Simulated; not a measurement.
What settings do to one calculation: H started midway between two neighbours in zincblende GaP, 17 atoms, charge −1

unnamed code (PAW, plane waves), atoms fixed. The base input:

```yaml
crystal:
  lattice:
    - [10.876976, 0.000000, 0.000000]
    - [0.000000, 5.438488, 0.000000]
    - [0.000000, 0.000000, 5.438488]
  atoms:
    - { symbol: Ga, position: [0.994012, 0.003573, 0.008398] }
    - { symbol: Ga, position: [0.499053, 0.001581, 0.005389] }
    - { symbol: Ga, position: [0.251585, 0.492625, 0.002190] }
    - { symbol: Ga, position: [0.749722, 0.500367, 0.998825] }
    - { symbol: Ga, position: [0.252548, 0.995333, 0.494129] }
    - { symbol: Ga, position: [0.748561, 0.004951, 0.496211] }
    - { symbol: Ga, position: [0.002777, 0.495576, 0.501407] }
    - { symbol: Ga, position: [0.483375, 0.514292, 0.536118] }
    - { symbol: P, position: [0.131817, 0.243610, 0.244077] }
    - { symbol: P, position: [0.640136, 0.235857, 0.232998] }
    - { symbol: P, position: [0.377381, 0.739318, 0.243838] }
    - { symbol: P, position: [0.871284, 0.751798, 0.246460] }
    - { symbol: P, position: [0.373786, 0.254288, 0.746139] }
    - { symbol: P, position: [0.880963, 0.248753, 0.739807] }
    - { symbol: P, position: [0.123451, 0.758511, 0.737974] }
    - { symbol: P, position: [0.622915, 0.764519, 0.748955] }
    - { symbol: H, position: [0.554276, 0.366715, 0.380139] }
kpoints:
  mp_grid: { grid: [2, 2, 2], shift: [0.5, 0.5, 0.5] }
hamiltonian:
  xc: pbesol
total_charge: -1
scf:
  occupations: { method: fermi_dirac, width: 0.01 }
output:
  forces: true
  eigenvalues: true
  populations: true
  charged_corrections: { epsilon: 11.1 }
```

Command:

```sh
dft run in.yaml --threads 7 --pin off --max-ram 13300MiB --runs-dir r --events-out ev --progress --plain
```

It converged in 11 iterations and 4.2 s of wall time on 7 threads of a Neoverse-V2 processor, on a host shared with other runs; peak host memory 1 GiB; largest force component 3.75 eV/Å. The cutoff was the default, 420 eV. The base isn't a converged reference: it has few k points, and its atoms are unrelaxed. Each run below changes the keys shown and caps the iterations.

| run | changed | ending | iterations | free energy less the base (meV per atom) | rms change of forces (eV/Å) | change of pressure (GPa) | wall time (s, shared host) |
| --- | --- | --- | --- | --- | --- | --- | --- |
| 1 | max_iter 14, width 0.2 eV, accuracy low (cutoff and grids as in the base) | converged | 12 | -24.8 | 0.332 | – | 3.4 CPU |
| 2 | width 1.0 eV, dr2_threshold 1e-12, max_iter 70 | converged | 18 | -456.0 | 0.661 | – | 7.1 CPU |
| 3 | initial_magnetization 8, max_iter 60, total_charge 5 | converged | 28 | other zero | 1.167 | – | 13 CPU |
| 4 | mixing algorithm broyden, occupations fixed, max_iter 50 | converged | 11 | 0.0 | 0.001 | – | 3.1 CPU |
| 5 | ecutrho_ratio 8, dr2_threshold 1e-12, xc r2scan, max_iter 70 | converged | 16 | other zero | 0.143 | – | 15 CPU |
| 6 | ecutwfc 300 eV, max_iter 90 | converged | 11 | 78.2 | 0.018 | – | 1.9 CPU |

«Other zero»: another functional, charge or dispersion term moves the zero of energy, so the difference says nothing of accuracy.

Problem. Which changes leave the result alone, and which of the same physical model moves the forces most?

Solution. The forces move by under 0.002 eV/Å in run 4. Run 2 (width 1.0 eV, dr2_threshold 1e-12, max_iter 70) moves them most among the runs with the same functional, charge and dispersion term, by 0.661 eV/Å.
